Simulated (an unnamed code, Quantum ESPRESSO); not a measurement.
## RbBr (Pm-3m): phonons by linear response

Wanted: phonon bands, density of states and zone-centre response of RbBr (Pm-3m).

Program: Quantum ESPRESSO 7.5. Level of theory: DFT LDA, scalar-relativistic, plane waves, JTH PAW pseudopotentials. Results are calculated unless marked as measured.

## Step 1: The starting structure

The structure is cubic, space group Pm-3m (No. 221). Conventional cell: a = 4.126 Å, b = 4.126 Å, c = 4.126 Å, α = 90.00°, β = 90.00°, γ = 90.00°. Nearest to Rb lie 8 Br at 3.57 Å. Nearest to Br lie 8 Rb at 3.57 Å. Farther neighbours and most contacts between anions are not listed.

Structure file:

```
CELL_PARAMETERS angstrom
4.12608 0.00000 0.00000
0.00000 4.12608 0.00000
0.00000 0.00000 4.12608
ATOMIC_POSITIONS crystal
Rb 0.00000 0.00000 0.00000
Br 0.50000 0.50000 0.50000
```

## Step 2: A probe with smearing

A cheap run with smearing and empty bands tells whether the crystal has a gap, which decides between fixed occupations and smearing later on.

Contents of probe.in:

```
&control
   calculation = 'scf'
   prefix = 'x'
   outdir = './tmp'
   pseudo_dir = './pseudo'
   tprnfor = .true.
   tstress = .true.
   verbosity = 'high'
/
&system
   ibrav = 1
   celldm(1) = 7.79715607
   nat = 2
   ntyp = 2
   ecutwfc = 40.0
   ecutrho = 200.0
   occupations = 'smearing'
   smearing = 'gaussian'
   degauss = 0.01
/
&electrons
   conv_thr = 1.0d-07
   mixing_beta = 0.7
   electron_maxstep = 100
/
ATOMIC_SPECIES
 Rb     85.4678  Rb.upf
 Br     79.9040  Br.upf
ATOMIC_POSITIONS crystal
 Rb     0.000000000   0.000000000   0.000000000
 Br     0.500000000   0.500000000   0.500000000
K_POINTS automatic
 4 4 4 0 0 0
```

Started as:

```sh
$ OMP_NUM_THREADS=1 mpirun -n 2 pw.x -nk 2 -in probe.in > probe.out
```

What it wrote:

```text
[banners, grids, parts of the stress and lines that vanish by symmetry left out]
Program PWSCF v.7.5
     file Rb.upf: wavefunction(s)  4S 5S 4P 0P 0D renormalized
     file Br.upf: wavefunction(s)  4S 0S 4P 0P renormalized
[...]
kinetic-energy cutoff     =      40.0000  Ry
     charge density cutoff     =     200.0000  Ry
     scf convergence threshold =      1.0E-07
[...]
Exchange-correlation= SLA PW NOGX NOGC
                           (   1   4   0   0   0   0   0)
[...]
48 Sym. Ops., with inversion, found
[...]
(     0          1          0      )
                  (     0          0          1      )
[...]
(  0.0000000  1.0000000  0.0000000 )
                  (  0.0000000  0.0000000  1.0000000 )
[...]
(     0         -1          0      )
[...]
(     0          0          1      )
                  (     1          0          0      )
[...]
( -1.0000000  0.0000000  0.0000000 )
                  (  0.0000000  1.0000000  0.0000000 )
[...]
number of k points=    10  Gaussian smearing, width (Ry)=  0.0100
[...]
c_bands:  1 eigenvalues not converged
[...]
End of self-consistent calculation
[...]
the Fermi energy is     4.3855 ev
!    total energy              =    -430.63796195 Ry
[...]
convergence has been achieved in   6 iterations
[...]
atom    1 type  1   force =     0.00000000    0.00000000    0.00000000
     atom    2 type  2   force =     0.00000000    0.00000000    0.00000000
[...]
Total force =     0.000000     Total SCF correction =     0.000000
[...]
total   stress  (Ry/bohr**3)                   (kbar)     P=      -18.45
[...]
XML data file, charge density, pseudopotentials, collected wavefunctions

   JOB DONE.
```

Run time: 2.7 s. Hardware: 2 MPI ranks of Arm Neoverse V1, shared host.

Numbers from this step:

```
volume per atom   : 35.12 Å³
pressure          : -1.845 GPa
gap on the k-mesh : 3.656 eV
```

A gap of 3.7 eV opens on this mesh, so the crystal is taken as an insulator; the start stands at -1.8 GPa.

## Step 3: Relaxation

The harmonic expansion starts where the forces on the atoms vanish, and stress shifts the frequencies, so cell and atoms are relaxed with tight thresholds.

Contents of relax.in:

```
&control
   calculation = 'vc-relax'
   prefix = 'x'
   outdir = './tmp'
   pseudo_dir = './pseudo'
   tprnfor = .true.
   tstress = .true.
   forc_conv_thr = 2.0d-05
   etot_conv_thr = 1.0d-07
   nstep = 40
/
&system
   ibrav = 1
   celldm(1) = 7.79715607
   nat = 2
   ntyp = 2
   ecutwfc = 40.0
   ecutrho = 200.0
   occupations = 'fixed'
   nbnd = 10
/
&electrons
   conv_thr = 1.0d-11
   mixing_beta = 0.7
   electron_maxstep = 100
/
&ions
/
&cell
   press_conv_thr = 0.1
/
ATOMIC_SPECIES
 Rb     85.4678  Rb.upf
 Br     79.9040  Br.upf
ATOMIC_POSITIONS crystal
 Rb     0.000000000   0.000000000   0.000000000
 Br     0.500000000   0.500000000   0.500000000
K_POINTS automatic
 6 6 6 0 0 0
```

Started as:

```sh
$ OMP_NUM_THREADS=1 mpirun -n 2 pw.x -nk 2 -in relax.in > relax.out
```

What it wrote:

```text
[banners, grids, parts of the stress and lines that vanish by symmetry left out]
[banner, memory and clock lines left out]
Program PWSCF v.7.5

[...]
kinetic-energy cutoff     =      40.0000  Ry
     charge density cutoff     =     200.0000  Ry
     scf convergence threshold =      1.0E-11
[...]
energy convergence thresh.=      1.0E-07
     force convergence thresh. =      2.0E-05
     press convergence thresh. =      1.0E-01
     Exchange-correlation= SLA PW NOGX NOGC
                           (   1   4   0   0   0   0   0)
[...]
48 Sym. Ops., with inversion, found
[...]
number of k points=    20
[...]
End of self-consistent calculation
[...]
highest occupied, lowest unoccupied level (ev):     2.4907    6.1508
!    total energy              =    -430.63819963 Ry
[...]
convergence has been achieved in  10 iterations
[...]
atom    1 type  1   force =     0.00000000    0.00000000    0.00000000
     atom    2 type  2   force =     0.00000000    0.00000000    0.00000000
     Total force =     0.000000     Total SCF correction =     0.000000
[...]
total   stress  (Ry/bohr**3)                   (kbar)     P=      -18.59
[...]
number of bfgs steps    =   0
[...]
CELL_PARAMETERS (alat=  7.79715607)
[...]
ATOMIC_POSITIONS (crystal)
Rb               0.0000000000        0.0000000000        0.0000000000
Br               0.5000000000        0.5000000000        0.5000000000
[...]
New effective cutoffs (rho, wfc):  200.62   40.24
[...]
End of self-consistent calculation
[...]
highest occupied, lowest unoccupied level (ev):     2.5696    6.2610
!    total energy              =    -430.63874775 Ry
[...]
convergence has been achieved in   7 iterations
[...]
atom    1 type  1   force =     0.00000000    0.00000000    0.00000000
     atom    2 type  2   force =     0.00000000    0.00000000    0.00000000
     Total force =     0.000000     Total SCF correction =     0.000000
[...]
total   stress  (Ry/bohr**3)                   (kbar)     P=      -17.40
[...]
number of bfgs steps    =   1
[...]
WARNING: bfgs curvature condition failed, Theta= 0.860
[...]
CELL_PARAMETERS (alat=  7.79715607)
[...]
ATOMIC_POSITIONS (crystal)
Rb               0.0000000000        0.0000000000        0.0000000000
Br               0.5000000000        0.5000000000        0.5000000000
[...]
New effective cutoffs (rho, wfc):  202.54   40.63
[...]
End of self-consistent calculation
[...]
highest occupied, lowest unoccupied level (ev):     2.6902    6.4298
!    total energy              =    -430.63949306 Ry
[...]
convergence has been achieved in   9 iterations
[...]
atom    1 type  1   force =     0.00000000    0.00000000    0.00000000
     atom    2 type  2   force =     0.00000000    0.00000000    0.00000000
     Total force =     0.000000     Total SCF correction =     0.000000
[...]
total   stress  (Ry/bohr**3)                   (kbar)     P=      -15.47
[...]
number of bfgs steps    =   2
[...]
CELL_PARAMETERS (alat=  7.79715607)
[...]
ATOMIC_POSITIONS (crystal)
[...]
New effective cutoffs (rho, wfc):  205.48   41.22
[...]
End of self-consistent calculation
[...]
atom    1 type  1   force =     0.00000000    0.00000000    0.00000000
     atom    2 type  2   force =     0.00000000    0.00000000    0.00000000
     Total force =     0.000000     Total SCF correction =     0.000000
[...]
total   stress  (Ry/bohr**3)                   (kbar)     P=       -6.52
[...]
number of bfgs steps    =   4
[...]
CELL_PARAMETERS (alat=  7.79715607)
[...]
ATOMIC_POSITIONS (crystal)
[...]
New effective cutoffs (rho, wfc):  215.10   43.15
[...]
highest occupied, lowest unoccupied level (ev):     3.5029    7.5811
!    total energy              =    -430.64166687 Ry
[...]
convergence has been achieved in  10 iterations
[...]
atom    1 type  1   force =     0.00000000    0.00000000    0.00000000
     atom    2 type  2   force =     0.00000000    0.00000000    0.00000000
     Total force =     0.000000     Total SCF correction =     0.000000
[...]
total   stress  (Ry/bohr**3)                   (kbar)     P=        1.05
[...]
number of bfgs steps    =   5
[...]
CELL_PARAMETERS (alat=  7.79715607)
[...]
ATOMIC_POSITIONS (crystal)
[...]
New effective cutoffs (rho, wfc):  214.40   43.01
[...]
highest occupied, lowest unoccupied level (ev):     3.4562    7.5144
!    total energy              =    -430.64167379 Ry
[...]
convergence has been achieved in   8 iterations
[...]
atom    1 type  1   force =     0.00000000    0.00000000    0.00000000
     atom    2 type  2   force =     0.00000000    0.00000000    0.00000000
     Total force =     0.000000     Total SCF correction =     0.000000
[...]
total   stress  (Ry/bohr**3)                   (kbar)     P=       -0.07
[...]
number of bfgs steps    =   6
[...]
CELL_PARAMETERS (alat=  7.79715607)
[...]
ATOMIC_POSITIONS (crystal)
[...]
New effective cutoffs (rho, wfc):  214.44   43.02
[...]
End of self-consistent calculation
[...]
highest occupied, lowest unoccupied level (ev):     3.4591    7.5185
!    total energy              =    -430.64167382 Ry
[...]
convergence has been achieved in   6 iterations
[...]
atom    1 type  1   force =     0.00000000    0.00000000    0.00000000
     atom    2 type  2   force =     0.00000000    0.00000000    0.00000000
     Total force =     0.000000     Total SCF correction =     0.000000
[...]
total   stress  (Ry/bohr**3)                   (kbar)     P=       -0.00
[...]
bfgs converged in   8 scf cycles and   7 bfgs steps
[...]
End of BFGS Geometry Optimization
     Final enthalpy           =    -430.6416738180 Ry
     File ./tmp/x.bfgs deleted, as requested
[...]
CELL_PARAMETERS (alat=  7.79715607)
[...]
ATOMIC_POSITIONS (crystal)
Rb               0.0000000000        0.0000000000        0.0000000000
Br               0.5000000000        0.5000000000        0.5000000000
[...]
Final scf calculation at the relaxed structure.
[...]
kinetic-energy cutoff     =      40.0000  Ry
     charge density cutoff     =     200.0000  Ry
     scf convergence threshold =      1.0E-13
[...]
press convergence thresh. =      1.0E-01
     Exchange-correlation= SLA PW NOGX NOGC
                           (   1   4   0   0   0   0   0)
[...]
48 Sym. Ops., with inversion, found
[...]
number of k points=    20
[...]
c_bands:  1 eigenvalues not converged
[...]
End of self-consistent calculation
[...]
highest occupied, lowest unoccupied level (ev):     3.4591    7.5185
!    total energy              =    -430.64164529 Ry
[...]
convergence has been achieved in  12 iterations
[...]
atom    1 type  1   force =     0.00000000    0.00000000    0.00000000
     atom    2 type  2   force =     0.00000000    0.00000000    0.00000000
     Total force =     0.000000     Total SCF correction =     0.000000
[...]
total   stress  (Ry/bohr**3)                   (kbar)     P=        0.03
[...]
XML data file, charge density, pseudopotentials, collected wavefunctions
```

Wall time 27 s (2 MPI ranks); 53 s of CPU time.

The steps of the relaxation:

| step | energy less that of the first step (eV) | largest force (eV/Å) | pressure (GPa) | volume (Å³) |
| --- | --- | --- | --- | --- |
| 1 | 0.0000 | 0.0000 | -1.86 | 70.24 |
| 2 | -0.0075 | 0.0000 | -1.74 | 69.58 |
| 3 | -0.0176 | 0.0000 | -1.55 | 68.59 |
| 4 | -0.0303 | 0.0000 | -1.22 | 67.13 |
| 5 | -0.0430 | 0.0000 | -0.65 | 64.97 |
| 6 | -0.0472 | 0.0000 | 0.11 | 62.67 |
| 7 | -0.0473 | 0.0000 | -0.01 | 62.98 |
| 8 | -0.0473 | 0.0000 | 0.00 | 62.96 |
| 9 | -0.0469 | 0.0000 | 0.00 | 62.96 |

| conventional cell, symmetrised | before | after | change |
| --- | --- | --- | --- |
| a (Å) | 4.126 | 3.978 | -3.6 % |
| b (Å) | 4.126 | 3.978 | -3.6 % |
| c (Å) | 4.126 | 3.978 | -3.6 % |
| volume (Å³/atom) | 35.12 | 31.48 | -10.4 % |

Final coordinates:

```cif
data_structure
_symmetry_space_group_name_H-M 'P 1'
_symmetry_Int_Tables_number 1
_cell_length_a 3.9783
_cell_length_b 3.9783
_cell_length_c 3.9783
_cell_angle_alpha 90.000
_cell_angle_beta 90.000
_cell_angle_gamma 90.000
_cell_volume 62.96
loop_
_atom_site_label
_atom_site_type_symbol
_atom_site_fract_x
_atom_site_fract_y
_atom_site_fract_z
_atom_site_occupancy
Rb1 Rb 0.00000 0.00000 0.00000 1
Br2 Br 0.50000 0.50000 0.50000 1
```

The last row of the table of steps is pw.x's closing run on a basis chosen anew for the final cell, so its energy can jump.

This step gave:

```
volume per atom   : 31.48 Å³
pressure          : 0.003000 GPa
gap on the k-mesh : 4.059 eV
```

The volume changes by -10.4 % from the cell with which this run began.

## Step 4: Ground state

The response is built on this ground state, so it is converged far tighter than an energy would need. With a gap, occupations are fixed, which also allows the response to an electric field.

Contents of scf.in:

```
&control
   calculation = 'scf'
   prefix = 'x'
   outdir = './tmp'
   pseudo_dir = './pseudo'
   tprnfor = .true.
   tstress = .true.
/
&system
   ibrav = 1
   celldm(1) = 7.51782792
   nat = 2
   ntyp = 2
   ecutwfc = 40.0
   ecutrho = 200.0
   occupations = 'fixed'
   nbnd = 10
/
&electrons
   conv_thr = 1.0d-12
   mixing_beta = 0.7
   electron_maxstep = 100
/
ATOMIC_SPECIES
 Rb     85.4678  Rb.upf
 Br     79.9040  Br.upf
ATOMIC_POSITIONS crystal
 Rb     0.000000000   0.000000000   0.000000000
 Br     0.500000000   0.500000000   0.500000000
K_POINTS automatic
 6 6 6 0 0 0
```

Started as:

```sh
$ OMP_NUM_THREADS=1 mpirun -n 2 pw.x -nk 2 -in scf.in > scf.out
```

What it wrote:

```text
[banners, grids, parts of the stress and lines that vanish by symmetry left out]
[banner, memory and clock lines left out]
Program PWSCF v.7.5

[...]
kinetic-energy cutoff     =      40.0000  Ry
     charge density cutoff     =     200.0000  Ry
     scf convergence threshold =      1.0E-12
[...]
Exchange-correlation= SLA PW NOGX NOGC
                           (   1   4   0   0   0   0   0)
[...]
48 Sym. Ops., with inversion, found
[...]
number of k points=    20
[...]
End of self-consistent calculation
[...]
highest occupied, lowest unoccupied level (ev):     3.4591    7.5185
!    total energy              =    -430.64164529 Ry
[...]
convergence has been achieved in  12 iterations
[...]
atom    1 type  1   force =     0.00000000    0.00000000    0.00000000
     atom    2 type  2   force =     0.00000000    0.00000000    0.00000000
     Total force =     0.000000     Total SCF correction =     0.000000
[...]
total   stress  (Ry/bohr**3)                   (kbar)     P=        0.03
[...]
XML data file, charge density, pseudopotentials, collected wavefunctions
```

Run time: 4.5 s. Hardware: 2 MPI ranks.

The cell stands at 0.0030 GPa, close enough for phonons.

[end of part 1 of 4]

[Host names and launcher messages were left out of these logs when they were recorded.]

[Logs are printed without paths, hosts, clocks, repeated set-up lines and the standing remarks that a program may print on its own settings, such as how far it seeks lower states.]

[Hosts, paths, dates, database ids (printed as entryN), source tags and the programs' standing remarks are cut or masked in the printed files.]
